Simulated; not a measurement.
# Settings compared: BaPb

The input file (plane waves):

```yaml
crystal:
  lattice:
    - [0.0, 3.342883, 3.342883]
    - [3.342883, 0.0, 3.342883]
    - [3.342883, 3.342883, 0.0]
  atoms:
    - { symbol: Pb, position: [0.0, 0.0, 0.0] }
    - { symbol: Ba, position: [0.5, 0.5, 0.5] }
  symmetry: { tolerance: 0.0003 }
kpoints:
  mp_grid: { grid: [5, 5, 5], shift: [0, 0, 0] }
magnetization:
  spin_polarized: false
scf:
  occupations: { method: gaussian, width: 0.122 }
hamiltonian:
  pseudopotentials: { kind: paw }
  xc: r2scan
basis:
  ecutwfc: 500
output:
  forces: true
  stress: true
  eigenvalues: true
  write_density: true
  write_potential: true
  elf: true
  volumetric_format: npy
```

Launch command:

```bash
dft run input.yaml --threads 1 --pin off --max-ram 2560MiB --backend cpu --events-out ev --progress --plain --runs-dir out
```

Origin of the cell: a known structure type with other elements, at an estimated volume, so it need not be a known compound.

Output of this run (shortened):

```
SCF iter   1: F=—  HF=-17885.408878 eV  Δρ=5.57e-3  dr2=2.63e-2  dr2_τ=9.28e-3
SCF iter   2: F=—  HF=-17885.498231 eV  Δρ=3.13e-3  dr2=1.12e-2  dr2_τ=2.53e-4  defer=5
SCF iter   3: F=—  HF=-17885.497001 eV  Δρ=7.23e-4  dr2=9.98e-4  dr2_τ=3.90e-5  defer=5
SCF iter   4: F=—  HF=-17885.496944 eV  Δρ=2.43e-4  dr2=5.14e-5  dr2_τ=5.66e-7  defer=5
SCF iter   5: F=—  HF=-17885.496955 eV  Δρ=5.85e-5  dr2=3.93e-6  dr2_τ=1.09e-7  defer=5
SCF iter   6: F=—  HF=-17885.496958 eV  Δρ=1.91e-5  dr2=3.36e-7  dr2_τ=1.71e-8  defer=5
SCF iter   7: F=-17885.496958 eV  HF=-17885.496958 eV  Δρ=6.00e-6  dr2=4.31e-8  dr2_τ=4.65e-10
SCF 1 converged in 7 iterations: F = -17885.496958 eV  dr2 = 4.31e-8
SCF converged after 7 iterations
Free energy (F): -17885.496958 eV
Harris-Foulkes:  -17885.496958 eV  (|F-HF|=6.39e-8)
Internal energy: -17885.453878 eV  (E = F + TS)
E sigma→0 (E₀):  -17885.475418 eV
Entropy (-TS):   -0.043080 eV (-21.540 meV/atom)
Fermi energy:    8.745180 eV
--- Per-component energies (eV) ---
  E_band       = -112.254348
  E_kinetic    = 463.592955
  E_local      = -1501.988127  (includes V_loc(G=0)·N_el)
  E_nonlocal   = 406.244218
  E_hartree    = 589.487501
  E_xc         = -365.799595
  E_vxc        = -293.816392  (∫ρ·V_xc dr)
  E_paw        = -15687.975351  (= ΣΔE_a)
  E_vpaw       = -383.334977  (= ΣTr[D̂ρ^β])
  E_aug_tail   = 0.000019  (compensation charges beyond the density's cutoff)
  E_vtau       = 18.074673  (kinetic-family band-sum trace: ∫τ·v_τ [+ j·A + Jᵃ·Aᵃ] dr)
  E_ewald      = -1790.051416
  E_core_change = 1.035918  (= ΣΔE_core)
  E_smearing   = -0.043080  (= −TS)
  Σ components = -17885.496958   (vs F -17885.496958, Δ=0.00e0)
--- Forces (eV/Å), atoms counted from 1 ---
  atom   1  Pb    -0.000000     0.000000     0.000000
  atom   2  Ba     0.000000    -0.000000     0.000000
  max |Σ_I F_I| component: 0.0 eV/Å
--- Stress (GPa, compression-positive) ---
        7.850869       0.000000       0.000000
        0.000000       7.850869       0.000000
       -0.000000       0.000000       7.850869
  P = ⅓ Tr σ = 7.8509 GPa (78.509 kbar)
```

The same input was run again with these changes:

1. `scf.eigensolver.kind` default → davidson; `basis.precision` default → f64; `scf.convergence.dr2_threshold` default → 1.0e-08; `scf.n_extra_bands` default → 1
2. `hamiltonian.dispersion` default → d4; `scf.convergence.dr2_threshold` default → 1.0e-05
3. `hamiltonian.xc` r2scan → lda; `scf.mixing.preconditioner` default → kerker; `scf.eigensolver.kind` default → davidson; `basis.precision` default → f64
4. `kpoints.mp_grid.grid` [5, 5, 5] → [1, 1, 1]; `scf.max_iter` default → 80

```
 run        end  SCF iterations  P (GPa)  max force component (eV/Å)  moment (μB)  ΔE(σ→0) (meV/atom)
base  converged               7     7.85                       0.000            –                   0
   1  converged               8     7.85                       0.000            –                0.00
   2  converged               6     7.51                       0.000            –                   –
   3  converged               7     4.34                       0.000            –                   –
   4  converged               7    23.71                       0.000            –             4647.59
```

Energies are compared only where functional, datasets, charge and starting cell are the same.

Not properties of the system: run 2 (too coarse or loose: `scf.convergence.dr2_threshold` = 1.0e-05), run 4 (one k-point for a small cell).

Caveats of the base run: no spin-orbit coupling, though heavy elements are present; the k mesh is coarse if the cell is a metal.

Run 2: the SCF threshold is loose for forces.

The base run took 4.3 s on 1 thread of Arm Neoverse V2, with other jobs on the host, peak memory 0.5 GiB, from the program's own first density.
